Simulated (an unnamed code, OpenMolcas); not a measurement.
A small benchmark: dipole moment

8 molecules; the dipole moment in D, computed less measured. Shapes, held fixed at every level: PBE0-D4/def2-TZVP. No vibrational averaging. Dipoles are compared by magnitude; molecules under 1 D, whose direction can flip, are left out. Programs: OpenMolcas 26.06. Measured values: NIST CCCBDB.

Levels: A = HF/3-21G; B = M06-L/6-311+G**; C = TPSS/6-311+G**; D = BHLYP/6-311+G**.

```
                        molecule  measured      A      B      C      D
    PF3 (phosphorus trifluoride)      1.03  +1.14  +0.29  +0.15  +0.52
              CHCl3 (chloroform)      1.01  +0.59  +0.11  +0.15  +0.22
  SiH2Cl2 (dichlorosilane (DCS))      1.13  +1.65  +0.33  +0.36  +0.56
       SO2F2 (sulfuryl fluoride)      1.12  -0.06  -0.25  -0.21  -0.14
C2H2Cl2 (cis-1,2-Dichloroethene)      1.90  +0.78  -0.17  -0.08  +0.11
           C3H3N (acrylonitrile)      3.87  +0.19  +0.09  +0.09  +0.31
     C2H4F2 (1,1-difluoroethane)      2.27  +0.32  +0.02  +0.05  +0.27
          C3H4O (cyclopropanone)      2.67  +0.32  +0.20  +0.23  +0.55
```

Task: Which level does best on this set, which worst, and which err to one side?

Result: 
```tsv
level	kind	mean error	mean absolute error	worst case
HF/3-21G	Hartree–Fock	+0.616	0.631	SiH2Cl2
M06-L/6-311+G**	meta-GGA	+0.077	0.182	SiH2Cl2
TPSS/6-311+G**	meta-GGA	+0.092	0.165	SiH2Cl2
BHLYP/6-311+G**	global hybrid	+0.300	0.335	SiH2Cl2
```

On this set TPSS/6-311+G** has the smallest mean absolute error and HF/3-21G the largest. HF/3-21G is too high in 7 of 8; M06-L/6-311+G** is too high in 6 of 8; TPSS/6-311+G** is too high in 6 of 8; BHLYP/6-311+G** is too high in 7 of 8. The smallest two are near a tie. The set is small.

Time and hardware: 164 timed runs behind this, on 1 to 4 threads of various AMD EPYC, Arm Neoverse and Intel Xeon processors (where recorded). For example: PBE0-D4/def2-TZVP vibrational analysis in the unnamed code (5 runs, 4 to 8 atoms), 10 to 87 s each on 2 to 4 threads. Each time covers all that its run computed. Some hosts were shared with other jobs. One program was a development build of the unnamed code.
